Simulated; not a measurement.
**Pb3Au, a cell with some sites substituted**

```
Pb Au
1.0
     4.99409    0.06332    0.10096
     0.06332    4.90354   -0.05015
     0.10096   -0.05015    4.82348
Pb Au
3 1
Direct
  0.98670 0.47636 0.51329
  0.51538 0.96419 0.54181
  0.49606 0.52043 0.99497
  0.04113 0.95790 0.03921
```

Single point with PBEsol, no spin polarisation. Cutoff 420 eV, PAW datasets, 4×4×4 Γ-centred k mesh, fermi-dirac filling (width 0.1 eV).

**Contacts.** Pb–Au at 3.08 Å: least valence density 0.22 e/Å³ and ELF 0.24 there. Pb–Pb at 3.12 Å: least valence density 0.21 e/Å³ and ELF 0.28 there. Both are smooth PAW fields, read partly inside the augmentation spheres.
**Formation energy.** 0.17 eV an atom against the elements' usual phases (free molecules for gases, crystals otherwise, with no correction for O₂ or N₂), so at this geometry it isn't bound against them. Relaxing would lower it.
**At the Fermi level.** It is a metal, with about 2.6 states/eV a cell as the mean within 0.25 eV of the Fermi level, mostly Pb p (73 %).
**Forces.** The largest is on Pb2: 0.60 eV/Å, components (-0.15, 0.49, -0.31). It makes 159° with the line to a nearest neighbour, Pb3 at 3.12 Å, pointing away from it.
**Stress.** The pressure is -4.1 GPa (compression positive), so with the atoms held at these fractions the cell would first shrink. The principal stresses -5.3, -4.3, -2.7 GPa differ, so its shape would change too.

Origin: a cell with some sites substituted, so it need not be a known compound. Caveats: the k mesh is coarse if the cell is a metal.

The run behind this (4 atoms in its input) took 38 s of wall time on 2 threads of Arm Neoverse N1, with a peak memory of 0.42 GiB. Command: `dft run input.yaml --threads 2 --pin off --max-ram 2560MiB --backend cpu --events-out ev --progress --plain --runs-dir out`. The host was shared, and the program was a development build.
